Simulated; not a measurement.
These are results of DFT PBE, scalar-relativistic, plane waves, PAW, not measurements. All cells share a 420 eV cutoff and Γ-centred k meshes spaced at most about 0.3 Å⁻¹ (about 0.25 or finer for metals, 2π included). Spin is collinear in cells that carry moments; the others ran without spin or lost their moments.

Temperature and zero-point effects are left out.

**Question.** Which of these relaxed structures of Rb₃CrAs₂ is the lowest in energy?
A.
(parallel moments up to 3.2 μB)
```
Rb Cr As
1.0
     4.23826    0.00000    0.00000
    -2.11913    3.67044    0.00000
     0.00000    0.00000   16.22349
Rb Cr As
3 1 2
Direct
  0.66667 0.33333 0.00000
  0.66667 0.33333 0.71382
  0.66667 0.33333 0.28618
  0.00000 0.00000 0.50000
  0.33333 0.66667 0.42630
  0.33333 0.66667 0.57370
```

B.
(no moments)
```
Rb Cr As
1.0
     3.93173    0.00000    0.00000
    -1.96586    3.40498    0.00000
     0.00000    0.00000   16.53429
Rb Cr As
3 1 2
Direct
  0.66667 0.33333 0.00000
  0.66667 0.33333 0.72311
  0.66667 0.33333 0.27689
  0.00000 0.00000 0.50000
  0.33333 0.66667 0.42541
  0.33333 0.66667 0.57459
```

C.
(opposed, unequal moments (Cr +4.0, As -0.5 μB))
```
Rb Cr As
1.0
     5.49977    0.00000    0.00000
     0.00000    5.49977    0.00000
     0.00000    0.00000    7.41541
Rb Cr As
3 1 2
Direct
  0.50000 0.50000 0.00000
  0.00000 0.00000 0.00000
  0.50000 0.50000 0.50000
  0.00000 0.00000 0.50000
  0.00000 0.50000 0.31391
  0.50000 0.00000 0.68609
```

**Answer.** A. The next of these, B, lies 166 meV/atom higher. Forms: A P-6m2; B P-6m2; C P-4m2. Counting As atoms around Cr and Rb (those within 1.25 times the shortest such distance or 1.15 times the sum of covalent radii; the shortest distance is added where it exceeds 1.18 times the sum of covalent radii; a slash parts the counts of unlike sites): A has Rb 3/6 from 7.3 Å, Cr 6; B has Rb 3/6 from 7.4 Å, Cr 6; C has Rb 4, Cr 4 from 3.1 Å. A holds As–As pairs (shortest 2.39 Å); B holds As–As pairs (shortest 2.47 Å) (bonds between like non-metal atoms; other contacts aren't counted). All come from invented guesses.

Another magnetic order may lie lower. Cells relaxed within their symmetry can be saddle points. Some structure types and database cells were kept out of the candidates from the start, so a known form may be missing.
